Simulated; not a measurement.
Trial structure of GaB₂Sb₃, not yet relaxed:

```
CELL_PARAMETERS angstrom
-1.94189 1.94189 8.23876
1.94189 -1.94189 8.23876
1.94189 1.94189 -8.23876
ATOMIC_POSITIONS crystal
Ga 0.50000 0.50000 0.00000
B 0.83333 0.83333 0.00000
B 0.16667 0.16667 0.00000
Sb 0.25000 0.75000 0.50000
Sb 0.58333 0.08333 0.50000
Sb 0.91667 0.41667 0.50000
```

Method: DFT PBE, scalar-relativistic, plane waves, PAW. Cutoff 420 eV; k points 6×6×6 on the computed 6-atom cell (Γ-centred); Gaussian smearing, width 0.10 eV; no spin polarisation.

The zero of energy is the elements' standard structures at the same level; no fitted shifts are applied.

**Question.** Estimate its pressure, forces and energy as it stands.

**Answer.** The pressure is 7.1 GPa (the mean over three directions, positive in compression), the largest force is 4.00 eV/Å, and the energy is +0.52 eV/atom against the elements. The shortest distance is 2.38 Å.

**Question.** How much does it gain on relaxing, and where does it end?

**Answer.** Relaxing gains about 0.20 eV/atom in 9 ionic steps and ends at +0.318 eV/atom on the finer mesh. The symmetry stays I-4m2 (No. 119). The volume per atom grows by 5.2 %, from 20.7 to 21.8 Å³. The shortest distance goes from 2.38 Å (B–Sb and Ga–Sb) to 2.34 Å (B–Sb). Conventional cell: a = 3.918 Å, c = 17.029 Å. Ga has 4 Sb at 2.59 Å; around B lie 4 Sb at 2.34 Å; Sb on a site of symmetry -4m2 has 4 B at 2.34 Å; 1 more site not described.

The last run used a 12×12×12 mesh for its 6-atom cell and Gaussian smearing of 0.01 eV. These runs have no spin–orbit coupling, which can matter for Sb. The relaxation can't lower the symmetry of the start. Symmetry constrained the relaxation, so the result can be a saddle point. Another cell of GaB2Sb3 relaxed alike, in Cmc2_1, lies 53 meV/atom lower, so this cell isn't the stable form at this level.

Wall time of the runs, where recorded: PBE single point (6 atoms), 9.9 s; PBE cell relaxation (3 runs, 6 to 12 atoms), 53 s to 5.2 min each. They ran on one thread of Intel Xeon Platinum 8488C (Sapphire Rapids). Launch command: `dft run input.yaml --threads 1 --pin off --max-ram 2560MiB --backend cpu --events-out ev --progress --plain --runs-dir out`. The times give a sense of scale, and aren't a controlled comparison. The hosts were shared, and the program was a development build.
